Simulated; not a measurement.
# Mg₃Sb₂: PBE and PBE0

```
CELL_PARAMETERS angstrom
6.51298 0.00000 0.00000
0.00000 6.51298 0.00000
0.00000 0.00000 6.51298
ATOMIC_POSITIONS crystal
Mg 0.00000 0.50000 0.50000
Mg 0.00000 0.50000 0.00000
Mg 0.50000 0.00000 0.50000
Mg 0.00000 0.00000 0.50000
Mg 0.50000 0.00000 0.00000
Mg 0.50000 0.50000 0.00000
Sb 0.25000 0.25000 0.25000
Sb 0.25000 0.75000 0.75000
Sb 0.75000 0.75000 0.25000
Sb 0.75000 0.25000 0.75000
```

First run. Method: PBE, PAW datasets, plane waves to 420 eV, 4×4×4 Γ-centred mesh, gaussian occupations of width 0.038 eV. Spin: none.

Second run. Method: PBE0, PAW datasets, plane waves to 420 eV, 4×4×4 Γ-centred mesh, gaussian occupations of width 0.038 eV. Spin: none. Both are single points on the same atoms.

Task: How do the results differ?

Result: The two runs give:

```
                  quantity     PBE    PBE0
      gap on the mesh (eV)    0.47    1.64
            pressure (GPa)     3.2     2.2
formation energy (eV/atom)  -0.248  -0.380
    Bader charge of Mg (e)   +1.49   +1.54
    Bader charge of Sb (e)   -2.23   -2.31
```

The gap opens by 1.17 eV, as exact exchange removes part of the self-interaction that lifts the filled states. The second level makes the bonding more ionic: Mg goes from +1.49 to +1.54 e.

Origin of the cell: a known structure type with other elements put in, at an estimated volume. An invented cell need not be a known compound.

Caveats: first run, no spin-orbit coupling, which can shift this gap by tenths of an eV; second run, no spin-orbit coupling, which can shift this gap by tenths of an eV; second run, the SCF threshold is loose for a stress; second run, the exchange threshold is loose for a stress; the cell is not relaxed; formation energies are at zero smearing against the elements' usual phases under the same functional, gases as free molecules; pressure is positive in compression.

Timing: of two timed runs behind this (inputs of 10 atoms), the shorter took 1.8 min of wall time and the longer 3.4 min, on 1 to 2 threads of Intel Xeon Platinum 8488C (Sapphire Rapids), where recorded. Launch command of the longer: `dft run input.yaml --threads 2 --pin off --max-ram 5632MiB --backend cpu --events-out ev --progress --plain --runs-dir out`. Some hosts were shared, and the program was a development build.
